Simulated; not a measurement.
The calculation used DFT PBE, scalar-relativistic, plane waves, PAW. Settings: cutoff 420 eV, Γ-centred meshes spaced at most about 0.3 Å⁻¹, and about 0.25 Å⁻¹ or finer for metals (2π included), Gaussian smearing. No spin polarisation.

Temperature and zero-point effects are left out.

Two forms of Ta3SiC2 were relaxed alike.

1.

```yaml
crystal:
  lattice:
    - [2.82472, 0.00000, 0.00000]
    - [0.00000, 2.82472, 0.00000]
    - [0.00000, 0.00000, 9.43085]
  atoms:
    - { symbol: Ta, position: [0.50000, 0.50000, 0.21476] }
    - { symbol: Ta, position: [0.50000, 0.50000, 0.50000] }
    - { symbol: Ta, position: [0.50000, 0.50000, 0.78524] }
    - { symbol: Si, position: [0.00000, 0.00000, 0.00000] }
    - { symbol: C, position: [0.00000, 0.00000, 0.34503] }
    - { symbol: C, position: [0.00000, 0.00000, 0.65497] }
```

2.

```yaml
crystal:
  lattice:
    - [2.24599, -7.17850, 0.00000]
    - [2.24599, 7.17850, 0.00000]
    - [0.00000, 0.00000, 2.99701]
  atoms:
    - { symbol: Ta, position: [0.18188, 0.81812, 0.00000] }
    - { symbol: Ta, position: [0.81812, 0.18188, 0.00000] }
    - { symbol: Ta, position: [0.00000, 0.00000, 0.50000] }
    - { symbol: Si, position: [0.50000, 0.50000, 0.00000] }
    - { symbol: C, position: [0.00000, 0.50000, 0.50000] }
    - { symbol: C, position: [0.50000, 0.00000, 0.50000] }
```

Problem. Which form is favoured at zero pressure, and by what margin per atom?

Solution. Cell 1 is lower, by 87 meV/atom. Cell 1 has space group P4/mmm (No. 123), 12.5 Å³/atom and no gap on its mesh; cell 2 has space group Cmmm (No. 65), 16.1 Å³/atom and no gap. Counting C or Si atoms around Ta (for each partner element, those within 1.25 times its shortest distance or 1.15 times the sum of covalent radii, where it is the nearest in units of that sum or under 1.3; a plus sign parts groups by distance over the sum of covalent radii; a slash parts the counts of unlike sites), cell 1 has Ta 8 and cell 2 has Ta 4/4+2. The denser one is the lower, and pressure would at first widen the difference. Even the lower one lies +0.17 eV/atom against the reference forms of the elements (uncorrected), so neither is stable at this level. In cell 1, Ta on a site of symmetry 4mm has 4 C at 2.34 Å, 5 Ta at 2.69–2.82 Å and 4 Si at 2.84 Å; Si is surrounded by 4 Si at 2.82 Å, 8 Ta at 2.84 Å and 2 C at 3.25 Å; around C lie 8 Ta at 2.34–2.47 Å, 5 C at 2.82–2.92 Å and 1 Si at 3.25 Å; 1 more site not described. In cell 2, Ta on a site of symmetry m2m is surrounded by 4 C at 2.11 Å, 6 Ta at 2.98–3.01 Å and 2 Si at 3.44 Å; around Si lie 4 Ta at 2.70 Å, 2 Si at 3.00 Å and 4 Ta at 3.44 Å; C is surrounded by 4 Ta at 2.11 Å and 2 C at 2.25 Å; 1 more site not described. Both come from invented guesses. The lowest form computed isn't among them: it has space group P-3m1 (No. 164), 13.1 Å³/atom and lies 0.61 eV/atom below the best shown.

Spin–orbit coupling, which can matter for Ta, is left out. Cells relaxed within their symmetry can be saddle points. Some types were kept out of the candidates beforehand, so the set may lack a known form.
